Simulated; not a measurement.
Method: DFT PBE, scalar-relativistic, plane waves, PAW. All cells share a 420 eV cutoff and Γ-centred k meshes spaced about 0.3 Å⁻¹ or finer (0.25 for metals, 2π included). Collinear spin where magnetic atoms keep a moment.

All energies are static (0 K, no zero-point motion).

Two relaxed structures of RuAuCl₄:

A. (ferromagnetic moments up to 0.4 μB) Space group P-3m1 (No. 164), trigonal, a = 3.676 Å, c = 12.569 Å. Ru is surrounded by 6 Cl at 2.43 Å; around Au lie 6 Cl at 2.63 Å; Cl on its first site has 3 Ru at 2.43 Å; Cl on its second site has 3 Au at 2.63 Å.

B. (ferromagnetic moments up to 1.6 μB) Space group P4/mmm (No. 123), tetragonal, a = 5.287 Å, c = 4.779 Å. Ru has 2 Cl at 2.39 Å and 4 Cl at 2.64 Å; Au is surrounded by 2 Cl at 2.39 Å and 4 Cl at 2.64 Å; around Cl on a site of symmetry mmm lie 2 Au at 2.64 Å and 2 Ru at 2.64 Å; around Cl on a site of symmetry 4/mmm lie 2 Au at 2.39 Å; Cl on a second site of symmetry 4/mmm has 2 Ru at 2.39 Å.

Task: Which would you expect to be lower, and how large is the difference?

Result: A is lower, by 150 meV/atom. A has Ru and Au ordered on cadmium iodide sites, space group P-3m1 (No. 164), 24.5 Å³/atom and no gap on its mesh; B has space group P4/mmm (No. 123), 22.3 Å³/atom and no gap. Counting Cl atoms around Au and Ru (those within 1.25 times the shortest such distance or 1.15 times the sum of covalent radii; a plus sign parts nearer from farther groups), A has Ru 6, Au 6 and B has Ru 2+4, Au 2+4. Both come from trial cells of a structure search, whose lowest cell (P-1, 29.6 Å³/atom) lies 265 meV/atom below the lower of the two.

Weakly bound directions are ill-defined at this level, which has no dispersion term (P-3m1), and this can change margins and order among such cells. Spin–orbit coupling, which can matter for Au, is left out. The magnetic state reached may not be the lowest. Cells relaxed within their symmetry can be saddle points. Some types were kept out of the candidates beforehand, so the set may lack a known form.

Cost: 3 of the runs behind this (PBE cell relaxation; inputs of 6 atoms) took 1.8 to 6.1 min of wall time each, on 1 to 4 threads of Intel Xeon Platinum 8559C (Emerald Rapids). Launch command of the longest: `dft run input.yaml --threads 4 --pin off --max-ram 10240MiB --backend cpu --events-out ev --progress --plain --runs-dir out`. The hosts were shared with other jobs. The program was a development build.
